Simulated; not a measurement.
## Relaxing potassium (A15)

All numbers below come from DFT, RPBE, plane waves (420 eV) with PAW, scalar-relativistic. The PAW files were generated under PBE, with cores re-solved for the functional.

k-point mesh 3×3×3, Fermi-Dirac smearing 0.1 eV, no spin polarisation. Cell and atoms relax.

Starting structure:

```
K
1.0
     8.29417    0.00000    0.00000
     0.00000    8.29417    0.00000
     0.00000    0.00000    8.29417
K
8
Cartesian
  0.0000 0.0000 0.0000
  4.1471 4.1471 4.1471
  2.0735 0.0000 4.1471
  6.2206 0.0000 4.1471
  4.1471 2.0735 0.0000
  4.1471 6.2206 0.0000
  0.0000 4.1471 2.0735
  0.0000 4.1471 6.2206
```

What cell does the relaxation end in?

Pm-3n with a = 8.675 Å; 81.60 Å³ per atom against 71.32 at the start (14.4 %).

How much energy does the relaxation gain?

15.3 meV per atom.

Path of the relaxation (the plane waves are chosen anew near the end, which can shift the energy a little):

| step | E − E(final) (meV/atom) | V (Å³/atom) | P (GPa) | max force (eV/Å) |
| --- | --- | --- | --- | --- |
| 0 | 15.30 | 71.323 | 0.52 | 0.000 |
| 1 | 11.21 | 72.703 | 0.43 | 0.000 |
| 2 | 0.30 | 80.314 | 0.06 | 0.000 |
| 3 | 0.05 | 81.596 | 0.01 | 0.000 |
| 4 | 0.00 | 81.596 | 0.01 | 0.000 |

The RPBE relaxation behind this (8 atoms in its input) took 7.2 s on 4 threads of Arm Neoverse V2, with a peak memory of 0.88 GiB. Launch command: `dft run input.yaml --threads 4 --pin off --max-ram 8192MiB --backend cpu --events-out ev --progress --plain --runs-dir out`. The host was shared, and the program was a development build.
